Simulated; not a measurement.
# AlGaO3: the band gap up the ladder of functionals

An exercise on one series of results from a longer session: the logs are not shown, and one member is left open.

The runs shown are made with an electronic-structure code. PAW datasets, plane waves. Spin-unpolarised throughout. Whether this structure exists isn't addressed.

### The system as given

The cell was relaxed beforehand with r2SCAN.

The symmetry is R32 (No. 155, trigonal); conventional cell a = 4.876 Å, c = 13.211 Å, 9.07 Å³ an atom. Al has 6 O at 1.87–1.98 Å; Ga has 6 O at 1.91–2.07 Å; O has 2 Ga at 1.91 Å and 2 Al at 1.98 Å; O has 2 Al at 1.87 Å and 2 Ga at 2.07 Å.

Coordinates:

```
CELL_PARAMETERS angstrom
2.43791 1.40753 4.40361
-2.43791 1.40753 4.40361
0.00000 -2.81506 4.40361
ATOMIC_POSITIONS crystal
Al 0.39707 0.39707 0.39707
Al 0.60293 0.60293 0.60293
Ga 0.89563 0.89563 0.89563
Ga 0.10437 0.10437 0.10437
O 0.20548 0.79452 0.50000
O 0.68350 0.00000 0.31650
O 0.79452 0.50000 0.20548
O 0.50000 0.20548 0.79452
O 0.00000 0.31650 0.68350
O 0.31650 0.68350 0.00000
```

Set-up of the first run:

Input file input.yaml:

```yaml
crystal:
  lattice:
    - [2.437911079, 1.4075286177, 4.4036063169]
    - [-2.437911079, 1.4075286177, 4.4036063169]
    - [0.0, -2.8150572354, 4.4036063169]
  atoms:
    - { symbol: Al, position: [0.3970650282, 0.3970650282, 0.3970650282] }
    - { symbol: Al, position: [0.6029349718, 0.6029349718, 0.6029349718] }
    - { symbol: Ga, position: [0.895630883, 0.895630883, 0.895630883] }
    - { symbol: Ga, position: [0.104369117, 0.104369117, 0.104369117] }
    - { symbol: O, position: [0.2054818088, 0.7945181912, 0.5] }
    - { symbol: O, position: [0.683496706, 0.0, 0.316503294] }
    - { symbol: O, position: [0.7945181912, 0.5, 0.2054818088] }
    - { symbol: O, position: [0.5, 0.2054818088, 0.7945181912] }
    - { symbol: O, position: [0.0, 0.316503294, 0.683496706] }
    - { symbol: O, position: [0.316503294, 0.683496706, 0.0] }
kpoints:
  mp_grid: { grid: [6, 6, 6] }
  band_path:
    path:
      - [[0.0, 0.0, 0.0], [0.5, 0.5, 0.5], [0.7652240616649, 0.2347759383351, 0.5]]
      - [[0.5, -0.2347759383351, 0.2347759383351], [0.5, 2.23850544947e-17, 2.23850544947e-17], [0.0, 0.0, 0.0], [0.3673879691675, -0.3673879691675, 3.890530746261e-17]]
      - [[0.6326120308325, 4.477010898939e-17, 0.3673879691675], [0.5, 4.477010898939e-17, 0.5], [0.0, 0.0, 0.0]]
    npoints: 10
hamiltonian:
  xc: pbe
scf:
  occupations: { method: fermi_dirac, width: 0.02 }
  n_extra_bands: 6
output:
  forces: true
  stress: true
  eigenvalues: true
```

Run with:

```console
dft run input.yaml --threads 2 --pin off --max-ram 29491MiB --backend cpu --events-out ev --progress --plain --runs-dir out
```

Steps of the session up to this table: PBE bands along the symmetry lines; r2SCAN; HSE06 at the same geometry; PBE+SOC; Single point with PBE0.

One table of the session follows, with a row left open; its other results are not shown here.

```
  level  gap (eV)
    PBE      4.20
 r2SCAN         ?
  HSE06      6.03
PBE+SOC      4.20
   PBE0      6.76
```

Estimate the missing values for r2SCAN.

As computed: gap (eV): 4.96. In the column «gap (eV)» it lies between PBE+SOC (4.20) and HSE06 (6.03).

Meshes: PBE 6×6×6, r2SCAN 6×6×6, HSE06 4×4×4, PBE+SOC 6×6×6, PBE0 4×4×4

In words: The gap runs from 4.20 eV (PBE+SOC) to 6.76 eV (PBE0). Against HSE06, PBE is short by 1.83 eV, at 70 % of it, and r2SCAN 82 %. PBE0 lies 0.74 eV above HSE06, which differs from it by screening the long-range exchange.

Limits of these values: Warnings in the runs' records: stress scf threshold loose, stress exchange threshold loose.

Cost: 5 timed runs behind this (inputs of 10 atoms) took 11 to 56 s of wall time each (median 15 s), on 2 threads of AMD EPYC 7R13 (Zen 3), plus one NVIDIA H100 GPU for 3 of the runs. For example: PBE band structure, 11 s on 2 threads; r2SCAN single point, 15 s on 2 threads; PBE0 single point, 52 s on one NVIDIA H100 GPU, with 2 threads; HSE06 single point, 56 s on one NVIDIA H100 GPU, with 2 threads. The times give a sense of scale, and aren't a controlled comparison. The hosts were shared, and the program was a development build.
